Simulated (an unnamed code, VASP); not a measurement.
# HfSi in two plane-wave programs, part 2 of 2

Aim: how closely do two programs agree when they are given the same cell, functional and k mesh? The cell is generated by rule, not measured, and may not be a known phase. The cell is taken from a series of runs on this material, whose earlier steps may have relaxed, scaled, displaced or heated it; both programs get it as it stands.

VASP 6.6.1 and the unnamed code.

So far: Starting point; the unnamed code: zone-centre phonons, PBE.

## Step 3: VASP: zone-centre phonons, PBE

Level of this step: PBE; plane waves and PAW (Hf_pv, Si); invented cell (VASP).

The same cell, functional, mesh and smearing now go to VASP, with its own data sets.

Lines of VASP's logs that name or quote its potential files are left out.

Input file INCAR:

```
SYSTEM = HfSi
PREC = Accurate
ENCUT = 500
EDIFF = 1E-08
NELM = 120
ISMEAR = 1
SIGMA = 0.15
LREAL = .FALSE.
ALGO = Normal
GGA = PE
NBANDS = 20
LASPH = .TRUE.
LORBIT = 11
LWAVE = .FALSE.
LCHARG = .FALSE.
ISIF = 2
IBRION = 8
GGA_COMPAT = .FALSE.
KPAR = 2
```

Input file POSCAR:

```
HfSi
1.0
    3.7389488767      0.0000029580      0.0000000000
   -1.8694770000      3.2380232317      0.0000000000
    0.0000000000      0.0000000000      6.6494241511
Hf Si
2 2
Direct
    0.0000000000      0.0000000000      0.0000000000
    0.0000000000      0.0000000000      0.5000000000
    0.3333333333      0.6666666667      0.2500000000
    0.6666666667      0.3333333333      0.7500000000
```

Input file KPOINTS:

```
Automatic mesh
0
Gamma
12 12 6
0 0 0
```

Potentials, in the order of the species: Hf_pv and Si (PBE family, release 64).

Run with:

```
$ mpirun -np 2 vasp_std
```

Numbers of over 12 decimals in the logs are rounded to 6 here.

The log of the run:

```text
[banner, memory and clock lines left out]
running    2 mpi-ranks, on    1 nodes
 distrk:  each k-point on    1 cores,    2 groups
 distr:  one band on    1 cores,    1 groups

 POSCAR found type information on POSCAR HfSi
 POSCAR found :  2 types and       4 ions
 LDA part: xc-table for (Slater+PW92), standard interpolation
 POSCAR, INCAR and KPOINTS ok, starting setup
 FFT: planning ... GRIDC
 FFT: planning ... GRID_SOFT
 FFT: planning ... GRID
 WAVECAR not read
 entering main loop
       N       E                     dE             d eps       ncg     rms          rms(c)
DAV:   1     0.795609653207E+02    0.79561E+02   -0.14116E+04  3112   0.123E+03
DAV:   2    -0.299974670550E+02   -0.10956E+03   -0.10579E+03  3880   0.264E+02
DAV:   3    -0.344680443333E+02   -0.44706E+01   -0.43977E+01  3972   0.367E+01
DAV:   4    -0.345374200412E+02   -0.69376E-01   -0.69143E-01  3880   0.506E+00
DAV:   5    -0.345383843407E+02   -0.96430E-03   -0.96398E-03  3884   0.566E-01    0.653E+01
DAV:   6    -0.325991986748E+02    0.19392E+01   -0.55796E+00  3424   0.980E+00    0.420E+01
DAV:   7    -0.325586296785E+02    0.40569E-01   -0.24951E+00  3716   0.737E+00    0.409E+00
DAV:   8    -0.324518859880E+02    0.10674E+00   -0.71384E-01  3364   0.352E+00    0.733E-01
DAV:   9    -0.324520606910E+02   -0.17470E-03   -0.19695E-02  3572   0.831E-01    0.251E-01
DAV:  10    -0.324520816171E+02   -0.20926E-04   -0.46548E-04  3924   0.119E-01    0.166E-01
DAV:  11    -0.324520817899E+02   -0.17281E-06   -0.16092E-04  3604   0.576E-02    0.744E-02
DAV:  12    -0.324520778760E+02    0.39139E-05   -0.10587E-05  3488   0.180E-02    0.747E-03
DAV:  13    -0.324520778037E+02    0.72260E-07   -0.15327E-06  3892   0.683E-03    0.300E-03
DAV:  14    -0.324520778613E+02   -0.57620E-07   -0.47212E-08  3648   0.125E-03    0.272E-03
DAV:  15    -0.324520778259E+02    0.35420E-07   -0.40251E-09  2172   0.355E-04    0.750E-05
DAV:  16    -0.324520778235E+02    0.24120E-08   -0.15851E-09  2040   0.189E-04
   1 F= -.32452078E+02 E0= -.32452995E+02  d E =0.275235E-02
 Linear response reoptimize wavefunctions to high precision
DAV:   1    -0.324520778253E+02   -0.17912E-08   -0.28103E-10  2148   0.967E-05
DAV:   2    -0.324520778254E+02   -0.90495E-10   -0.26172E-11  1996   0.265E-05
 Linear response DOF=           4
 Linear response progress:
  Degree of freedom:   1/  4
       N       E                     dE             d eps       ncg     rms          rms(c)
RMM:   1    -0.216652941825E+00   -0.21665E+00    0.46866E+00 10170   0.122E+01
RMM:   2    -0.224067028281E+00   -0.74141E-02   -0.43950E-02 14830   0.123E+00    0.459E-01
RMM:   3    -0.223804165091E+00    0.26286E-03   -0.43293E-03 19268   0.245E-01    0.151E-01
RMM:   4    -0.223550563747E+00    0.25360E-03   -0.42693E-04 21731   0.797E-02    0.149E-01
RMM:   5    -0.223261795656E+00    0.28877E-03   -0.42231E-05 19866   0.345E-02    0.317E-02
RMM:   6    -0.223148513344E+00    0.11328E-03   -0.98017E-06 21673   0.180E-02    0.247E-02
RMM:   7    -0.223152627554E+00   -0.41142E-05   -0.20187E-06 20637   0.501E-03    0.692E-03
RMM:   8    -0.223151976626E+00    0.65093E-06   -0.31871E-07 22413   0.168E-03    0.438E-03
RMM:   9    -0.223151890100E+00    0.86526E-07   -0.77081E-08 21971   0.647E-04    0.117E-03
RMM:  10    -0.223152625735E+00   -0.73563E-06   -0.12905E-07 21748   0.421E-04    0.627E-04
RMM:  11    -0.223152666842E+00   -0.41107E-07   -0.57768E-08 22192   0.222E-04    0.673E-05
RMM:  12    -0.223152709450E+00   -0.42608E-07   -0.43060E-08 22848   0.137E-04    0.621E-05
RMM:  13    -0.223152746253E+00   -0.36803E-07   -0.39822E-08 22461   0.986E-05    0.138E-05
RMM:  14    -0.223152754492E+00   -0.82394E-08   -0.35004E-08 22296   0.825E-05    0.368E-06
 first order change of Fermi-energy  -0.96520E-04
 force on displaced ion       1 direction 1 :  -6.696  -0.000   0.000
 Linear response progress:
  Degree of freedom:   2/  4
       N       E                     dE             d eps       ncg     rms          rms(c)
RMM:   1    -0.239600376989E+00   -0.23960E+00    0.56328E+00  4209   0.130E+01
RMM:   2    -0.248621716678E+00   -0.90213E-02   -0.54317E-02  6094   0.127E+00    0.712E-01
RMM:   3    -0.248068292734E+00    0.55342E-03   -0.58582E-03  7980   0.293E-01    0.262E-01
RMM:   4    -0.247686617567E+00    0.38168E-03   -0.68428E-04  8628   0.101E-01    0.219E-01
RMM:   5    -0.247205454024E+00    0.48116E-03   -0.10372E-04  8263   0.539E-02    0.362E-02
RMM:   6    -0.247108789574E+00    0.96664E-04   -0.51913E-05  9080   0.174E-02    0.250E-02
RMM:   7    -0.247107995264E+00    0.79431E-06   -0.26060E-05  8543   0.557E-03    0.920E-03
RMM:   8    -0.247101866143E+00    0.61291E-05   -0.87348E-06  8702   0.343E-03    0.238E-03
RMM:   9    -0.247101134965E+00    0.73118E-06   -0.99899E-06  9019   0.125E-03    0.150E-03
RMM:  10    -0.247100443946E+00    0.69102E-06   -0.33989E-06  9363   0.645E-04    0.195E-04
RMM:  11    -0.247099857238E+00    0.58671E-06   -0.28362E-06  9144   0.352E-04    0.153E-04
RMM:  12    -0.247099569505E+00    0.28773E-06   -0.18689E-06  9407   0.221E-04    0.261E-05
RMM:  13    -0.247099565301E+00    0.42044E-08   -0.92559E-07  9484   0.142E-04    0.167E-05
RMM:  14    -0.247099525320E+00    0.39981E-07   -0.73590E-07  9531   0.107E-04    0.631E-06
RMM:  15    -0.247099517885E+00    0.74349E-08   -0.44452E-07  9132   0.868E-05    0.960E-06
RMM:  16    -0.247099516596E+00    0.12893E-08   -0.34248E-07  8979   0.755E-05    0.401E-06
RMM:  17    -0.247099502461E+00    0.14135E-07   -0.18524E-07  8414   0.691E-05    0.171E-06
RMM:  18    -0.247099504956E+00   -0.24948E-08   -0.12946E-07  7362   0.649E-05    0.225E-06
RMM:  19    -0.247099500156E+00    0.48002E-08   -0.58053E-08  7533   0.627E-05    0.194E-06
 first order change of Fermi-energy   0.12853E-03
 force on displaced ion       1 direction 3 :  -0.000   0.000 -12.520
 Linear response progress:
  Degree of freedom:   3/  4
       N       E                     dE             d eps       ncg     rms          rms(c)
RMM:   1    -0.181731021678E-01   -0.18173E-01    0.24661E-02 26252   0.854E-01
RMM:   2    -0.184053298333E-01   -0.23223E-03   -0.18951E-03 21753   0.187E-01    0.318E-01
RMM:   3    -0.185272594868E-01   -0.12193E-03   -0.45821E-04 18617   0.965E-02    0.175E-01
RMM:   4    -0.189406176304E-01   -0.41336E-03   -0.34763E-04 20604   0.740E-02    0.161E-02
RMM:   5    -0.188599468384E-01    0.80671E-04   -0.24265E-05 21180   0.233E-02    0.844E-03
RMM:   6    -0.188762047397E-01   -0.16258E-04   -0.45270E-06 23393   0.703E-03    0.276E-03
RMM:   7    -0.188734754922E-01    0.27292E-05   -0.34921E-07 23591   0.197E-03    0.117E-03
RMM:   8    -0.188755290508E-01   -0.20536E-05   -0.20571E-07 22948   0.610E-04    0.216E-04
RMM:   9    -0.188765845213E-01   -0.10555E-05   -0.40792E-08 24110   0.207E-04    0.679E-05
RMM:  10    -0.188766884736E-01   -0.10395E-06    0.50822E-08 24190   0.668E-05    0.286E-05
RMM:  11    -0.188766724823E-01    0.15991E-07    0.95878E-10 23671   0.254E-05    0.442E-06
RMM:  12    -0.188766685793E-01    0.39030E-08   -0.39647E-09 23692   0.158E-05    0.159E-06
 first order change of Fermi-energy   0.12129E-04
 force on displaced ion       3 direction 1 :  -6.545  -0.001   0.000
 Linear response progress:
  Degree of freedom:   4/  4
       N       E                     dE             d eps       ncg     rms          rms(c)
RMM:   1    -0.290118603851E-01   -0.29012E-01    0.44193E-02 10940   0.108E+00
RMM:   2    -0.279518437852E-01    0.10600E-02   -0.34408E-03  7365   0.250E-01    0.675E-01
RMM:   3    -0.276014283745E-01    0.35042E-03   -0.51230E-03  8693   0.196E-01    0.166E-01
RMM:   4    -0.272870885461E-01    0.31434E-03   -0.11588E-03  7621   0.992E-02    0.230E-01
RMM:   5    -0.274476900603E-01   -0.16060E-03   -0.16162E-04  7153   0.398E-02    0.468E-02
RMM:   6    -0.274264819358E-01    0.21208E-04   -0.40846E-05  7912   0.163E-02    0.554E-03
RMM:   7    -0.274200813578E-01    0.64006E-05   -0.41800E-06  7634   0.335E-03    0.343E-03
RMM:   8    -0.274200316076E-01    0.49750E-07   -0.11511E-06  7927   0.185E-03    0.629E-04
RMM:   9    -0.274198871673E-01    0.14444E-06   -0.55560E-07  7540   0.500E-04    0.236E-04
RMM:  10    -0.274207213445E-01   -0.83418E-06   -0.17192E-07  7682   0.242E-04    0.204E-04
RMM:  11    -0.274207149612E-01    0.63833E-08    0.12929E-07  7931   0.909E-05    0.363E-05
RMM:  12    -0.274207176777E-01   -0.27165E-08   -0.10220E-08  8426   0.336E-05    0.955E-06
 first order change of Fermi-energy  -0.22464E-03
 force on displaced ion       3 direction 3 :  -0.000  -0.000 -11.656
 Linear response finished
```

OUTCAR, selected parts (step 3):

```text
ion  position               nearest neighbor table
   1  0.000  0.000  0.000-   3 2.72   4 2.72   3 2.72   4 2.72   4 2.72   3 2.72   2 3.32   2 3.32

  LATTYP: Found a hexagonal cell.
 ALAT       =     3.7389488767
 C/A-ratio  =     1.7784207194

 Subroutine GETGRP returns: Found 24 space group operations
 (whereof 12 operations were pure point group operations)

The static configuration has the point symmetry D_3d.
 The point group associated with its full space group is D_6h.

 Found     76 irreducible k-points:

   k-points           NKPTS =     76   k-points in BZ     NKDIM =     76   number of bands    NBANDS=     20

   dimension x,y,z NGX =    28 NGY =   28 NGZ =   48
   dimension x,y,z NGXF=    56 NGYF=   56 NGZF=   96

   ENCUT  =  500.0 eV  36.75 Ry    6.06 a.u.   6.82  6.82 12.12*2*pi/ulx,y,z

   NELECT =      28.0000    total number of electrons

 k-points in reciprocal lattice and weights: Automatic mesh
   0.00000000  0.00000000  0.00000000       0.001
   0.08333333  0.00000000  0.00000000       0.007
   0.16666667  0.00000000  0.00000000       0.007
   0.25000000  0.00000000  0.00000000       0.007
   0.33333333  0.00000000  0.00000000       0.007
   0.41666667  0.00000000  0.00000000       0.007
   0.50000000  0.00000000  0.00000000       0.003
   0.08333333  0.08333333  0.00000000       0.007
   0.16666667  0.08333333  0.00000000       0.014
[...]
0.33333333  0.25000000  0.50000000       0.014
   0.33333333  0.33333333  0.50000000       0.002

 average (electrostatic) potential at core
       1 -36.8823       2 -36.8823       3 -82.8436       4 -82.8436

  Total       -0.0507914     -0.0507914     -0.0783900     -0.0000000     -0.0000000      0.0000000
  in kB       -1.0108508     -1.0108508     -1.5601192     -0.0000000     -0.0000000      0.0000000
  external PRESSURE =      -1.1939403 kB  Pullay stress =       0.0000000 kB

  energy-cutoff  :      500.00
  volume of cell :       80.50
      direct lattice vectors                 reciprocal lattice vectors
     3.738948877  0.000002958  0.000000000     0.267454725  0.154415340  0.000000000
    -1.869477000  3.238023232  0.000000000    -0.000000244  0.308830256  0.000000000
     0.000000000  0.000000000  6.649424151     0.000000000  0.000000000  0.150388963

 POSITION                                       TOTAL-FORCE (eV/Angst)
 -----------------------------------------------------------------------------------
      0.00000      0.00000      0.00000        -0.000000      0.000000      0.000000
      0.00000      0.00000      3.32471        -0.000000      0.000000      0.000000
     -0.00000      2.15868      1.66236         0.000000     -0.000000     -0.000000
      1.86947      1.07934      4.98707        -0.000000      0.000000     -0.000000
 -----------------------------------------------------------------------------------
    total drift:                               -0.000000      0.000000      0.000000

 Eigenvectors and eigenvalues of the dynamical matrix
 ----------------------------------------------------

   1 f  =   10.633278 THz    66.810859 2PiTHz  354.687990 cm-1    43.975686 meV
             X         Y         Z           dx          dy          dz
      0.000000  0.000000  0.000000    -0.000000    0.000000    0.000000
      0.000000  0.000000  3.324712     0.000000   -0.000000    0.000000
     -0.000002  2.158683  1.662356     0.000000   -0.000000    0.707107
      1.869474  1.079343  4.987068     0.000000    0.000000   -0.707107

   2 f  =   10.193797 THz    64.049515 2PiTHz  340.028466 cm-1    42.158138 meV
             X         Y         Z           dx          dy          dz
      0.000000  0.000000  0.000000     0.000000   -0.000000   -0.260683
      0.000000  0.000000  3.324712    -0.000000    0.000000   -0.260683
     -0.000002  2.158683  1.662356    -0.000000    0.000000    0.657301
      1.869474  1.079343  4.987068     0.000000    0.000000    0.657301

   3 f  =    7.908156 THz    49.688413 2PiTHz  263.787707 cm-1    32.705493 meV
             X         Y         Z           dx          dy          dz
      0.000000  0.000000  0.000000     0.000000   -0.000000    0.000000
      0.000000  0.000000  3.324712     0.000000   -0.000000   -0.000000
     -0.000002  2.158683  1.662356    -0.372023   -0.601331    0.000000
      1.869474  1.079343  4.987068     0.372023    0.601331    0.000000

   4 f  =    7.908156 THz    49.688413 2PiTHz  263.787707 cm-1    32.705493 meV
             X         Y         Z           dx          dy          dz
      0.000000  0.000000  0.000000    -0.000000   -0.000000    0.000000
      0.000000  0.000000  3.324712     0.000000   -0.000000   -0.000000
     -0.000002  2.158683  1.662356     0.601331   -0.372023   -0.000000
      1.869474  1.079343  4.987068    -0.601331    0.372023    0.000000

   5 f  =    7.711520 THz    48.452910 2PiTHz  257.228621 cm-1    31.892270 meV
             X         Y         Z           dx          dy          dz
      0.000000  0.000000  0.000000    -0.137268   -0.221878    0.000000
      0.000000  0.000000  3.324712    -0.137268   -0.221878   -0.000000
     -0.000002  2.158683  1.662356     0.345772    0.558900    0.000000
      1.869474  1.079343  4.987068     0.345772    0.558900    0.000000

   6 f  =    7.711520 THz    48.452910 2PiTHz  257.228621 cm-1    31.892270 meV
             X         Y         Z           dx          dy          dz
      0.000000  0.000000  0.000000    -0.221878    0.137268   -0.000000
      0.000000  0.000000  3.324712    -0.221878    0.137268    0.000000
     -0.000002  2.158683  1.662356     0.558900   -0.345772    0.000000
      1.869474  1.079343  4.987068     0.558900   -0.345772    0.000000

   7 f  =    4.490449 THz    28.214325 2PiTHz  149.785267 cm-1    18.570998 meV
             X         Y         Z           dx          dy          dz
      0.000000  0.000000  0.000000     0.000000   -0.000000   -0.707107
      0.000000  0.000000  3.324712    -0.000000    0.000000    0.707107
     -0.000002  2.158683  1.662356    -0.000000    0.000000    0.000000
      1.869474  1.079343  4.987068    -0.000000    0.000000    0.000000

   8 f  =    3.200036 THz    20.106416 2PiTHz  106.741696 cm-1    13.234278 meV
             X         Y         Z           dx          dy          dz
      0.000000  0.000000  0.000000    -0.372028   -0.601328    0.000000
      0.000000  0.000000  3.324712     0.372028    0.601328   -0.000000
     -0.000002  2.158683  1.662356    -0.000000    0.000000   -0.000000
      1.869474  1.079343  4.987068    -0.000000    0.000000    0.000000

   9 f  =    3.200036 THz    20.106416 2PiTHz  106.741696 cm-1    13.234278 meV
             X         Y         Z           dx          dy          dz
      0.000000  0.000000  0.000000    -0.601328    0.372028   -0.000000
      0.000000  0.000000  3.324712     0.601328   -0.372028    0.000000
     -0.000002  2.158683  1.662356     0.000000   -0.000000   -0.000000
      1.869474  1.079343  4.987068     0.000000   -0.000000    0.000000

  10 f/i=    0.000658 THz     0.004133 2PiTHz    0.021944 cm-1     0.002721 meV
             X         Y         Z           dx          dy          dz
      0.000000  0.000000  0.000000     0.000000   -0.000000   -0.657301
      0.000000  0.000000  3.324712    -0.000000    0.000000   -0.657301
     -0.000002  2.158683  1.662356    -0.000000    0.000000   -0.260683
      1.869474  1.079343  4.987068     0.000000    0.000000   -0.260683

  11 f/i=    0.002128 THz     0.013373 2PiTHz    0.070994 cm-1     0.008802 meV
             X         Y         Z           dx          dy          dz
      0.000000  0.000000  0.000000     0.638885    0.154124   -0.000000
      0.000000  0.000000  3.324712     0.638885    0.154124   -0.000000
     -0.000002  2.158683  1.662356     0.253631    0.061186    0.000000
      1.869474  1.079343  4.987068     0.253631    0.061186    0.000000

  12 f/i=    0.002128 THz     0.013373 2PiTHz    0.070994 cm-1     0.008802 meV
             X         Y         Z           dx          dy          dz
      0.000000  0.000000  0.000000    -0.154124    0.638885    0.000000
      0.000000  0.000000  3.324712    -0.154124    0.638885   -0.000000
     -0.000002  2.158683  1.662356    -0.061186    0.253631    0.000000
      1.869474  1.079343  4.987068    -0.061186    0.253631    0.000000

 ELASTIC MODULI CONTR FROM IONIC RELAXATION (kBar)
 Direction    XX          YY          ZZ          XY          YZ          ZX
 --------------------------------------------------------------------------------
 XX        -153.3671    153.3671      0.0000     -0.0000      0.0000     -0.0000
 YY         153.3671   -153.3671     -0.0000     -0.0000     -0.0000      0.0000
 ZZ           0.0000     -0.0000     -0.0000      0.0000      0.0000     -0.0000
 XY          -0.0000     -0.0000      0.0000   -153.3671     -0.0000      0.0000
 YZ           0.0000     -0.0000      0.0000     -0.0000     -0.0000      0.0000
 ZX          -0.0000      0.0000     -0.0000      0.0000      0.0000     -0.0000
 --------------------------------------------------------------------------------
```

## Step 4: Differences

Known differences besides the potentials themselves: VASP's run holds the zone centre alone; the data sets hold 60 valence electrons in the unnamed code (on its default PAW (the set named soft_2) files) and 28 in VASP; the cutoff is 420 eV in the unnamed code and 500 eV in VASP. Total energies have different zeros and are not compared.

Both answers:

| quantity | unnamed code | VASP | difference |
| --- | --- | --- | --- |
| optical mode 1 to 2 (cm⁻¹) | 106.8 | 106.7 | +0.02 % |
| optical mode 3 (cm⁻¹) | 150.6 | 149.8 | +0.54 % |
| optical mode 4 to 5 (cm⁻¹) | 257.8 | 257.2 | +0.20 % |
| optical mode 6 to 7 (cm⁻¹) | 263.3 | 263.8 | -0.18 % |
| optical mode 8 (cm⁻¹) | 340.4 | 340.0 | +0.10 % |
| optical mode 9 (cm⁻¹) | 352.2 | 354.7 | -0.71 % |

Modes are paired by rising frequency, not by their patterns, so a pair may set unlike modes beside each other; they are those without the splitting of longitudinal modes.

## Step 5: What came out

| Property | Result |
| --- | --- |
| r.m.s. difference of the optical zone-centre modes, each program's sorted by frequency (zone-centre phonons, PBE) | 0.95 cm⁻¹ |
| difference in optical mode 9 (zone-centre phonons, PBE) | -0.7 % |

In words: The r.m.s. difference of the optical zone-centre modes, each program's sorted by frequency is 0.95 cm⁻¹ (zone-centre phonons, PBE). The data sets hold unlike numbers of valence electrons (60 in the unnamed code and 28 in VASP), so part of the differences may come from the potentials. Among the rows given in per cent, the largest difference of the zone-centre phonons, PBE pair is in optical mode 9, -0.7 %. How closely two codes agree says nothing of how well the functional describes the real material.

[Lines on the potential files, build, host, timing and source positions are cut from VASP's logs without a mark.]

[Logs are printed without paths, hosts, clocks, repeated set-up lines and the standing remarks that a program may print on its own settings, such as how far it seeks lower states.]

[Hosts, paths, dates, database ids (printed as entryN), source tags and the programs' standing remarks are cut or masked in the printed files.]

[VASP runs that did not converge can be left out without a line of their own.]
